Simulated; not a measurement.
# Li3N: the cost of one run

Computed with an electronic-structure code (DFT PBEsol, scalar-relativistic, plane waves, PAW, unless a step's input says otherwise).

### 1 The structure to begin with

It takes space group P6/mmm (No. 191, hexagonal). Conventional cell: a = 3.677 Å, b = 3.677 Å, c = 3.880 Å, α = 90.00°, β = 90.00°, γ = 120.00°. Li (site symmetry 6/mmm) has 2 N at 1.94 Å as nearest neighbours. Li (site symmetry -6m2) has 3 Li at 2.12 Å and 3 N at 2.12 Å as nearest neighbours. N (site symmetry 6/mmm) is surrounded by 8 Li at 1.94 to 2.12 Å.

Coordinates:

```cif
data_structure
_symmetry_space_group_name_H-M 'P6/mmm'
_symmetry_Int_Tables_number 191
_cell_length_a 3.6768
_cell_length_b 3.6768
_cell_length_c 3.8805
_cell_angle_alpha 90.000
_cell_angle_beta 90.000
_cell_angle_gamma 120.000
_cell_volume 45.43
loop_
_atom_site_label
_atom_site_type_symbol
_atom_site_symmetry_multiplicity
_atom_site_Wyckoff_symbol
_atom_site_fract_x
_atom_site_fract_y
_atom_site_fract_z
_atom_site_occupancy
Li1 Li 1 b 0.00000 0.00000 0.50000 1
Li2 Li 2 c 0.33333 0.66667 0.00000 1
N1 N 1 a 0.00000 0.00000 0.00000 1
```

The structure comes from the Crystallography Open Database.

(A quick probe on a coarse mesh, which set the mesh and smearing, is not shown.)

### 3 Reference: the cell as listed

Input file input.yaml:

```yaml
crystal:
  lattice:
    - [3.67679, 0.0, 0.0]
    - [-1.838395, 3.1841935444, 0.0]
    - [0.0, 0.0, 3.88047]
  atoms:
    - { symbol: Li, position: [0.0, 0.0, 0.5] }
    - { symbol: Li, position: [0.3333333333, 0.6666666667, 0.0] }
    - { symbol: Li, position: [0.6666666667, 0.3333333333, 0.0] }
    - { symbol: "N", position: [0.0, 0.0, 0.0] }
basis:
  ecutwfc: 420
kpoints:
  mp_grid: { grid: [12, 12, 8] }
hamiltonian:
  xc: pbesol
scf:
  occupations: { method: gaussian, width: 0.02 }
output:
  forces: true
  stress: true
  eigenvalues: true
  populations: true
```

On the command line:

```
dft run input.yaml --threads 1 --pin off --max-ram 3584MiB --backend cpu --events-out ev --progress --plain --runs-dir out
```

What time and memory should one allow on 1 thread of Arm Neoverse V2, shared host?

About 3.1 s, with a peak of 0.32 GiB.
